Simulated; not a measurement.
Computed with DFT PBE, scalar-relativistic, plane waves, PAW. All cells share a 420 eV cutoff and Γ-centred k meshes spaced at most about 0.3 Å⁻¹ (2π included). Spin is collinear.

These are static total energies at zero pressure.

Two forms of AlRuC₄N₄ were relaxed alike.

1. (parallel moments up to 0.9 μB)

```
CELL_PARAMETERS angstrom
5.76785 0.00000 0.00000
0.00000 5.76785 0.00000
0.00000 0.00000 5.76785
ATOMIC_POSITIONS crystal
Al 0.50000 0.50000 0.50000
Ru 0.00000 0.00000 0.00000
C 0.19739 0.19739 0.19739
C 0.19739 0.80261 0.80261
C 0.80261 0.19739 0.80261
C 0.80261 0.80261 0.19739
N 0.31585 0.31585 0.31585
N 0.31585 0.68415 0.68415
N 0.68415 0.31585 0.68415
N 0.68415 0.68415 0.31585
```

2. (parallel moments up to 1.5 μB)

```
CELL_PARAMETERS angstrom
5.96766 0.00000 0.00000
0.00000 5.96766 0.00000
0.00000 0.00000 5.96766
ATOMIC_POSITIONS crystal
Al 0.00000 0.00000 0.00000
Ru 0.50000 0.50000 0.50000
C 0.19018 0.19018 0.19018
C 0.19018 0.80983 0.80983
C 0.80983 0.19018 0.80983
C 0.80983 0.80983 0.19018
N 0.30355 0.30355 0.30355
N 0.30355 0.69645 0.69645
N 0.69645 0.30355 0.69645
N 0.69645 0.69645 0.30355
```

Problem. Which arrangement of the elements on these sites is preferred, and by what margin?

Solution. Cell 1 is lower, by 266 meV/atom. The two share one framework of sites and differ in which element sits where. Cell 1 has space group P-43m (No. 215), 19.2 Å³/atom and a gap of 0.33 eV on its mesh; cell 2 has space group P-43m (No. 215), 21.3 Å³/atom and a gap of 0.76 eV. The shortest distance is 1.18 Å (C–N) in cell 1 and 1.17 Å (C–N) in cell 2. The denser one is the lower, and pressure would at first widen the difference. Even the lower one lies +0.21 eV/atom against the reference forms of the elements (uncorrected), so neither is stable at this level. In cell 1, Al has 4 N at 1.84 Å; Ru has 4 C at 1.97 Å; C has 1 N at 1.18 Å and 1 Ru at 1.97 Å; around N lie 1 C at 1.18 Å and 1 Al at 1.84 Å. In cell 2, around Al lie 4 C at 1.97 Å; Ru has 4 N at 2.03 Å; C is surrounded by 1 N at 1.17 Å and 1 Al at 1.97 Å; N is surrounded by 1 C at 1.17 Å and 1 Ru at 2.03 Å. Both come from invented guesses.

Kohn–Sham gaps at this level usually fall short of measured ones. Another magnetic order may lie lower. Cells relaxed within their symmetry can be saddle points.
